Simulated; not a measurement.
# Sc₂B₃: competing structures

Method: DFT PBE, scalar-relativistic, plane waves, PAW. Settings: cutoff 420 eV, Γ-centred meshes spaced at most about 0.3 Å⁻¹, and about 0.25 Å⁻¹ or finer for metals (2π included), Gaussian smearing. No spin polarisation.

Energies over the elements count from the elements' standard structures at the same level, with no fitted energy shifts.

All energies are static (0 K, no zero-point motion). The comparison covers the computed candidates alone.

Invented guesses were relaxed alike, and ends that match in structure were merged. ΔE counts from the first row. Coordination counts B atoms around Sc (those within 1.25 times the shortest such distance or 1.15 times the sum of covalent radii, 1.27 where that leaves under three; a plus sign parts nearer from farther groups; a slash parts the counts of unlike sites). The ends were matched against large subsets of the Crystallography Open Database and the Materials Project, so a missing match doesn't prove that a structure is unreported.

```tsv
#	reached from	type and space group	atoms	Å³/atom	coordination	ΔE (meV/atom)	gap on mesh (eV)	in databases
1	tetradymite type (R-3m)	R-3m (No. 166)	5	11.8	Sc 9	0	0.00	no match
2	random cell	P3m1 (No. 156)	5	13.9	Sc 3/6	437	0.00	no match
3	Co3Ge2 type (P-6m2)	P-6m2 (No. 187)	5	12.7	Sc 8/3+6	578	0.00	no match
```

The lowest: Space group R-3m (No. 166), trigonal, a = 3.173 Å, c = 20.303 Å. Sc is surrounded by 9 B at 2.43–2.56 Å; around B on a site of symmetry -3m lie 6 Sc at 2.43 Å; around B on a site of symmetry 3m lie 3 B at 1.83 Å and 6 Sc at 2.55–2.56 Å. Its energy over the elements is −0.44 eV/atom. A negative formation energy is needed for stability but isn't enough: competing phases decide. An observed structure of this formula, if there is one, may be missing.

```
CELL_PARAMETERS angstrom
1.58647 0.91595 6.76770
-1.58647 0.91595 6.76770
0.00000 -1.83190 6.76770
ATOMIC_POSITIONS crystal
Sc 0.41229 0.41229 0.41229
Sc 0.58771 0.58771 0.58771
B 0.00000 0.00000 0.00000
B 0.16655 0.16655 0.16655
B 0.83345 0.83345 0.83345
```

The second: Space group P3m1 (No. 156), trigonal, a = 3.420 Å, c = 6.872 Å. Around Sc on its first site lie 6 B at 2.50 Å; Sc on its second site has 3 B at 2.61 Å; around B lie 4 B at 1.71 Å and 3 Sc at 2.50–2.61 Å. Counting B atoms around Sc, the first has Sc 9 and the second has Sc 3/6. The first and the second both hold B–B nets. Cells relaxed within their symmetry can be saddle points. Some types were kept out of the candidates beforehand, so the set may lack a known form.
